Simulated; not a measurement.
The calculation used DFT PBE, scalar-relativistic, plane waves, PAW. Settings: cutoff 420 eV, Γ-centred meshes spaced at most about 0.3 Å⁻¹, and about 0.25 Å⁻¹ or finer for metals (2π included), Gaussian smearing. No spin polarisation.

These are static total energies at zero pressure.

Compare these two cells of ZrTi₃Ge₈, each relaxed at this level.

A.

```xyz
12
Lattice="4.3841 -4.4651 0.0000 4.3841 4.4651 0.0000 0.0000 0.0000 5.1333" Properties=species:S:1:pos:R:3 pbc="T T T"
Zr    4.3841    0.0000    0.0000
Ti    0.0000    0.0000    2.5666
Ti    2.1920    2.2325    1.2796
Ti    2.1920   -2.2325    3.8537
Ge    7.3267    0.0000    0.0000
Ge    2.8729    0.0000    2.5666
Ge    3.6591   -2.2779    1.3138
Ge    3.6591    2.2779    3.8195
Ge    5.1090    2.2779    1.3138
Ge    5.1090   -2.2779    3.8195
Ge    1.4415    0.0000    0.0000
Ge    5.8952    0.0000    2.5666
```

B.

```xyz
12
Lattice="2.5653 -4.3876 0.0000 2.5653 4.3876 0.0000 0.0000 0.0000 8.9311" Properties=species:S:1:pos:R:3 pbc="T T T"
Zr    2.5653    0.0000    4.4655
Ti    0.0000    0.0000    0.0000
Ti    1.2827   -2.1938    2.2233
Ti    1.2827    2.1938    6.7078
Ge    2.5653   -2.9284    4.4655
Ge    2.5653    1.4863    0.0000
Ge    2.5653    2.9284    4.4655
Ge    2.5653   -1.4863    0.0000
Ge    3.8667    0.7289    6.7495
Ge    1.2640    0.7289    2.1816
Ge    1.2640   -0.7289    6.7495
Ge    3.8667   -0.7289    2.1816
```

**Question.** Which arrangement of the elements on these sites is preferred, and by what margin?

**Answer.** They are level within the accuracy (2 meV/atom apart, with A the lower in these runs). The two share one framework of sites and differ in which element sits where. A has space group C222 (No. 21), 16.7 Å³/atom and no gap on its mesh; B has space group C222 (No. 21), 16.8 Å³/atom and no gap. Counting Ge atoms around Ti and Zr (those within 1.25 times the shortest such distance or 1.15 times the sum of covalent radii, 1.27 where that leaves under three; a plus sign parts nearer from farther groups; a slash parts the counts of unlike sites), A and B both have Zr 10, Ti 10/4+6. In A, Zr has 4 Ge at 2.73 Å, 6 Ge at 2.94–2.98 Å and 4 Ti at 3.38 Å; around Ti on a site of symmetry 222 lie 4 Ge at 2.62 Å, 6 Ge at 2.87–2.94 Å and 4 Ti at 3.38 Å; Ge on a site of symmetry 2 is surrounded by 2 Ge at 2.65 Å, 2 Ti at 2.68 Å, 3 Ge at 2.88–2.94 Å, 1 Zr at 2.94 Å, 2 Ti at 2.94 Å and 4 Ge at 3.35–3.44 Å; 3 more sites not described. In B, Zr is surrounded by 4 Ge at 2.73 Å, 6 Ge at 2.93–2.95 Å and 4 Ti at 3.39 Å; around Ti on a site of symmetry 222 lie 4 Ge at 2.62 Å, 6 Ge at 2.90–2.96 Å and 4 Ti at 3.38 Å; Ge on a site of symmetry 2 has 2 Ti at 2.69 Å, 2 Ge at 2.71 Å, 3 Ge at 2.92–2.96 Å, 3 Zr at 2.93–2.95 Å and 4 Ge at 3.41–3.43 Å; 3 more sites not described. Both come from invented guesses. Shaken at random and relaxed again, A came back. Shaken at random and relaxed again, B came back. The lowest form computed isn't among them: it has space group Amm2 (No. 38), 16.9 Å³/atom and lies 9 meV/atom below the best shown.

For metals, differences of a few meV/atom aren't resolved.
